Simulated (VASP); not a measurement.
## VASP 6.6.1, PBE single-point calculation, GeSe (strained rocksalt)

INCAR

```
NSW = 0
NBANDS = 17
ENCUT = 520
EDIFF = 1E-7
ISIF = 2
LCHARG = .FALSE.
LWAVE = .FALSE.
LASPH = .TRUE.
GGA = PE
SIGMA = 0.02
PREC = Accurate
NELM = 120
IBRION = -1
ISMEAR = -1
LREAL = .FALSE.
```

KPOINTS

```
KPOINTS created by Atomic Simulation Environment
0
Gamma
8 8 8
0 0 0
```

KPOINTS_OPT

```
special points
8
Reciprocal
0.0000000000 0.0000000000 0.0000000000 1
0.5000000000 0.0000000000 0.5000000000 1
0.6250000000 0.2500000000 0.6250000000 1
0.3750000000 0.3750000000 0.7500000000 1
0.5000000000 0.5000000000 0.5000000000 1
0.5000000000 0.2500000000 0.7500000000 1
-0.0139160000 0.0124510000 0.4994300000 1
-0.0244140000 -0.0206710000 -0.5000000000 1
```

POSCAR

```
Ge Se
 1.0000000000000000
     0.0000000000000000    2.8108905653999998    2.7265638485000001
     2.8108905653999998    0.0000000000000000    2.7265638485000001
     2.8108905653999998    2.8108905653999998    0.0000000000000000
 Ge  Se
   1   1
Cartesian
  0.0000000000000000  0.0000000000000000  0.0000000000000000
  2.8108905653999994  2.8108905653999994  2.7265638485000001
```

VASP ran with the recommended PBE PAW datasets (20 valence electrons in the cell).

Command

```
mpirun -np 1 vasp_std
```

OSZICAR

```
N       E                     dE             d eps       ncg     rms          rms(c)
DAV:   1     0.116903521252E+03    0.11690E+03   -0.10136E+04  2190   0.246E+03
DAV:   2     0.540269560649E+01   -0.11150E+03   -0.10734E+03  2215   0.454E+02
DAV:   3    -0.815279868081E+01   -0.13555E+02   -0.13456E+02  2308   0.100E+02
DAV:   4    -0.848284160848E+01   -0.33004E+00   -0.32973E+00  2434   0.155E+01
DAV:   5    -0.848683285158E+01   -0.39912E-02   -0.39910E-02  2435   0.204E+00    0.333E+00
DAV:   6    -0.840540181597E+01    0.81431E-01   -0.20417E-01  3018   0.297E+00    0.202E+00
DAV:   7    -0.840642015419E+01   -0.10183E-02   -0.41009E-02  2241   0.103E+00    0.893E-01
DAV:   8    -0.840809020463E+01   -0.16701E-02   -0.50545E-03  2651   0.826E-01    0.888E-02
DAV:   9    -0.840804571885E+01    0.44486E-04   -0.62388E-04  2828   0.341E-01    0.344E-02
DAV:  10    -0.840807089479E+01   -0.25176E-04   -0.78590E-05  2411   0.586E-02    0.104E-02
DAV:  11    -0.840807266583E+01   -0.17710E-05   -0.20578E-05  2820   0.631E-02    0.290E-03
DAV:  12    -0.840807256282E+01    0.10301E-06   -0.12495E-06  2488   0.901E-03    0.198E-03
DAV:  13    -0.840807231322E+01    0.24960E-06   -0.14355E-07  2038   0.503E-03    0.645E-04
DAV:  14    -0.840807227230E+01    0.40917E-07   -0.26529E-08  1186   0.919E-04
   1 F= -.84080723E+01 E0= -.84080703E+01  d E =-.394712E-05
       N       E                     dE             ncg
DAV:   1     0.169347761538E+04   -0.51044E+04      283
DAV:   2     0.840169622405E+03   -0.85331E+03      296
DAV:   3     0.734452252174E+03   -0.10572E+03      335
DAV:   4     0.731859442041E+03   -0.25928E+01      350
DAV:   5     0.731830165515E+03   -0.29277E-01      327
DAV:   6     0.731829475836E+03   -0.68968E-03      357
DAV:   7     0.731829451501E+03   -0.24335E-04      352
DAV:   8     0.731829450485E+03   -0.10161E-05      354
DAV:   9     0.731829450447E+03   -0.38350E-07      256
```

From OUTCAR

```
k-points           NKPTS =     59   k-points in BZ     NKDIM =     59   number of bands    NBANDS=     17

   NELECT =      20.0000    total number of electrons

   dimension x,y,z NGX =    30 NGY =   30 NGZ =   30
   dimension x,y,z NGXF=    60 NGYF=   60 NGZF=   60

  energy-cutoff  :      520.00
  volume of cell :       43.09
      direct lattice vectors                 reciprocal lattice vectors
     0.000000000  2.810890565  2.726563849    -0.177879568  0.177879568  0.183380998
     2.810890565  0.000000000  2.726563849     0.177879568 -0.177879568  0.183380998
     2.810890565  2.810890565  0.000000000     0.177879568  0.177879568 -0.183380998

 k-points in reciprocal lattice and weights: KPOINTS created by Atomic Simulation Env
   0.00000000  0.00000000  0.00000000       0.002
   0.12500000  0.00000000  0.00000000       0.016
   0.25000000  0.00000000  0.00000000       0.016
   0.37500000  0.00000000  0.00000000       0.016
   0.50000000  0.00000000  0.00000000       0.008
   0.12500000  0.12500000  0.00000000       0.004
   0.25000000  0.12500000  0.00000000       0.016
   0.37500000  0.12500000  0.00000000       0.016
   ...

 E-fermi :   5.6964

 k-point     1 :       0.0000    0.0000    0.0000
  band No.  band energies     occupation
      1     -19.5984      2.00000
      2     -19.5948      2.00000
      3     -19.5885      2.00000
      4     -19.5870      2.00000
      5     -19.5870      2.00000
      6      -9.5949      2.00000
      7       0.2099      2.00000
      8       2.8974      2.00000
      9       3.2888      2.00000
     10       3.2888      2.00000
     11       9.4458      0.00000
     12       9.4458      0.00000
     13      10.3357      0.00000
     14      11.4068      0.00000
     15      11.4068      0.00000
     16      11.6863      0.00000
     17      13.7123      0.00000

 k-point     2 :       0.1250    0.0000    0.0000
  band No.  band energies     occupation
      1     -19.5986      2.00000
      2     -19.5944      2.00000
      3     -19.5889      2.00000
      4     -19.5865      2.00000
      5     -19.5863      2.00000
      6      -9.4341      2.00000
      7      -0.6252      2.00000
      8       3.0409      2.00000
      9       3.2748      2.00000
     10       3.7317      2.00000
     11       8.6496      0.00000
     12       8.6650      0.00000
     13       9.4330      0.00000
     14      11.5197      0.00000
     15      11.8584      0.00000
     16      12.0104      0.00000
     17      14.8956      0.00000

 k-point     3 :       0.2500    0.0000    0.0000
  band No.  band energies     occupation
      1     -19.5993      2.00000
      2     -19.5940      2.00000
      3     -19.5897      2.00000
      4     -19.5853      2.00000
      5     -19.5846      2.00000
      6      -8.9820      2.00000
      7      -2.1438      2.00000
      8       3.1657      2.00000
      9       3.2706      2.00000
     10       4.4855      2.00000
     11       7.3873      0.00000
     12       7.3903      0.00000
     13       8.0137      0.00000
     14      12.0902      0.00000
     15      13.0921      0.00000
     16      13.1291      0.00000
     17      17.3838      0.00000

 k-point     4 :       0.3750    0.0000    0.0000
  band No.  band energies     occupation
      1     -19.6002      2.00000
      2     -19.5942      2.00000
      3     -19.5901      2.00000
      4     -19.5840      2.00000
      5     -19.5826      2.00000
      6      -8.3761      2.00000
      7      -3.5225      2.00000
      8       3.3185      2.00000
      9       3.3324      2.00000
     10       5.0791      2.00000
     11       6.3810      0.00000
     12       6.4352      0.00000
     13       6.8306      0.00000
     14      13.5219      0.00000
     15      14.9074      0.00000
     16      14.9880      0.00000
     17      18.0831      0.00000

 k-point     5 :       0.5000    0.0000    0.0000
  band No.  band energies     occupation
      1     -19.6006      2.00000
      2     -19.5945      2.00000
      3     -19.5902      2.00000
      4     -19.5834      2.00000
      5     -19.5818      2.00000
      6      -8.0338      2.00000
      7      -4.1399      2.00000
      8       3.3600      2.00000
      9       3.4323      2.00000
     10       5.5531      1.99845
     11       5.8396      0.00155
     12       6.0745      0.00000
     13       6.2614      0.00000
     14      15.0586      0.00000
     15      16.4871      0.00000
     16      16.9839      0.00000
     17      17.1668      0.00000

 k-point     6 :       0.1250    0.1250    0.0000
  band No.  band energies     occupation
      1     -19.5979      2.00000
      2     -19.5952      2.00000
      3     -19.5898      2.00000
      4     -19.5858      2.00000
      5     -19.5858      2.00000
      6      -9.3678      2.00000
      7      -0.8229      2.00000
      8       2.8736      2.00000
      9       2.8736      2.00000
     10       4.3910      2.00000
     11       7.7550      0.00000
     12       9.4963      0.00000
     13       9.4963      0.00000
     14      10.6546      0.00000
     15      12.6150      0.00000
     16      12.6150      0.00000
     17      13.9732      0.00000

 k-point     7 :       0.2500    0.1250    0.0000
  band No.  band energies     occupation
      1     -19.5978      2.00000
      2     -19.5953      2.00000
      3     -19.5914      2.00000
      4     -19.5845      2.00000
      5     -19.5842      2.00000
      6      -9.0023      2.00000
      7      -1.8558      2.00000
      8       2.5941      2.00000
      9       2.7048      2.00000
     10       4.8866      2.00000
     11       6.7498      0.00000
     12       8.9183      0.00000
     13       8.9626      0.00000
     14      10.5631      0.00000
     15      13.7208      0.00000
     16      13.9126      0.00000
     17      15.4356      0.00000

 k-point     8 :       0.3750    0.1250    0.0000
  band No.  band energies     occupation
      1     -19.5986      2.00000
      2     -19.5951      2.00000
      3     -19.5922      2.00000
      4     -19.5833      2.00000
      5     -19.5822      2.00000
      6      -8.4355      2.00000
      7      -3.1150      2.00000
      8       2.5523      2.00000
      9       2.6587      2.00000
     10       4.2475      2.00000
     11       6.9890      0.00000
     12       7.8517      0.00000
     13       8.2230      0.00000
     14      11.4542      0.00000
     15      15.2560      0.00000
     16      15.7837      0.00000
     17      17.7238      0.00000

 k-point     9 :       0.5000    0.1250    0.0000
  band No.  band energies     occupation
      1     -19.5996      2.00000
      2     -19.5952      2.00000
      3     -19.5913      2.00000
      4     -19.5830      2.00000
      5     -19.5814      2.00000
      6      -7.9796      2.00000
      7      -3.9227      2.00000
      8       2.3235      2.00000
      9       2.7841      2.00000
     10       4.0748      2.00000
     11       6.8091      0.00000
     12       6.9612      0.00000
     13       8.3517      0.00000
     14      13.1818      0.00000
     15      15.9189      0.00000
     16      17.1069      0.00000
     17      17.4794      0.00000

 k-point    10 :      -0.3750    0.1250    0.0000
  band No.  band energies     occupation
      1     -19.6002      2.00000
      2     -19.5947      2.00000
      3     -19.5899      2.00000
      4     -19.5838      2.00000
      5     -19.5822      2.00000
      6      -8.1250      2.00000
      7      -3.6600      2.00000
      8       1.9015      2.00000
      9       3.2220      2.00000
     10       4.5845      2.00000
     11       6.3198      0.00000
     12       6.4441      0.00000
     13       9.1068      0.00000
     14      13.5440      0.00000
     15      14.7402      0.00000
     16      15.7578      0.00000
     17      17.7242      0.00000

 k-point    11 :      -0.2500    0.1250    0.0000
  band No.  band energies     occupation
      1     -19.6000      2.00000
      2     -19.5938      2.00000
      3     -19.5890      2.00000
      4     -19.5854      2.00000
      5     -19.5840      2.00000
      6      -8.6868      2.00000
      7      -2.5553      2.00000
      8       1.7873      2.00000
      9       3.6049      2.00000
     10       5.1532      2.00000
     11       6.1661      0.00000
     12       6.5103      0.00000
     13       9.8955      0.00000
     14      12.1399      0.00000
     15      12.9554      0.00000
     16      15.5773      0.00000
     17      17.1008      0.00000

 ...

  Total        0.4482132      0.4482132      1.9866794      0.0000000      0.0000000      0.0000000
  in kB       16.6671615     16.6671615     73.8762492      0.0000000      0.0000000      0.0000000
  external PRESSURE =      35.7368574 kB  Pullay stress =       0.0000000 kB

 POSITION                                       TOTAL-FORCE (eV/Angst)
 -----------------------------------------------------------------------------------
      0.00000      0.00000      0.00000        -0.000000      0.000000     -0.000000
      2.81089      2.81089      2.72656         0.000000     -0.000000      0.000000
 -----------------------------------------------------------------------------------
    total drift:                               -0.000000      0.000000      0.000000

  FREE ENERGIE OF THE ION-ELECTRON SYSTEM (eV)
  ---------------------------------------------------
  free  energy   TOTEN  =        -8.4080722723 eV

  energy  without entropy=       -8.4080683252  energy(sigma->0) =       -8.40807030
```

| Item | Value |
| --- | --- |
| gap between bands v and c | -0.03 eV (bands overlap: a metal) |
| least direct gap | 0.00 eV |
| pressure | 3.6 GPa |

Band v is the last that the valence electrons fill when counted band by band, and c is the next.

The run took about 49 s on one core of a shared host (Intel Xeon Platinum 8488C) and held 0.22 GiB at most.
